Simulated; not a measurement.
Level of theory: DFT PBE, scalar-relativistic, plane waves, PAW. Settings of the last relaxation (2-atom cell): 420 eV, 16×16×16 k points, Gaussian smearing of 0.10 eV, no spin polarisation.

Formation energies are uncorrected and refer to the elements' standard structures at the same level.

Task: Propose a candidate for a cubic metal made of S and Sc, with a formation energy near −1.55 eV/atom and a density near 2.68 g/cm³, in a cell of 2 atoms. Its symmetry should be F-43m (No. 216).

Result: ScS, space group F-43m (No. 216). Sc has 4 S at 2.49 Å; S is surrounded by 4 Sc at 2.49 Å.

```cif
data_structure
_symmetry_space_group_name_H-M 'P 1'
_symmetry_Int_Tables_number 1
_cell_length_a 4.0726
_cell_length_b 4.0726
_cell_length_c 4.0726
_cell_angle_alpha 60.000
_cell_angle_beta 60.000
_cell_angle_gamma 60.000
_cell_volume 47.76
loop_
_atom_site_label
_atom_site_type_symbol
_atom_site_fract_x
_atom_site_fract_y
_atom_site_fract_z
_atom_site_occupancy
Sc1 Sc 0.00000 0.00000 0.00000 1
S1 S 0.25000 0.25000 0.25000 1
```

| Item | Value |
| --- | --- |
| Volume per atom | 23.88 Å³ |
| Density | 2.68 g/cm³ |
| Formation energy | −1.55 eV/atom |
| Gap on the 16×16×16 mesh of the 2-atom cell | 0 eV (a metal) |

The structure comes from a generated guess, relaxed at this level; another structure or a mixture of phases may lie lower. Other answers may fit too; this one was computed.

An odd number of electrons in the primitive cell allows no gap without spin; a larger cell or a magnetic state could open one. The reference form of S is held partly by dispersion forces, which this level lacks. A structure relaxed within its symmetry needn't be a true minimum.

Wall-clock times with 2 atoms in the input, where recorded: PBE single point (2 runs), 1.1 to 3.9 s each; PBE cell relaxation, 36 s. They ran on one thread of Arm Neoverse V1. Launch command: `dft run input.yaml --threads 1 --pin off --max-ram 2560MiB --backend cpu --events-out ev --progress --plain --runs-dir out`. This isn't a like-for-like benchmark. The hosts were shared, so the times are rough. The program was a development build.
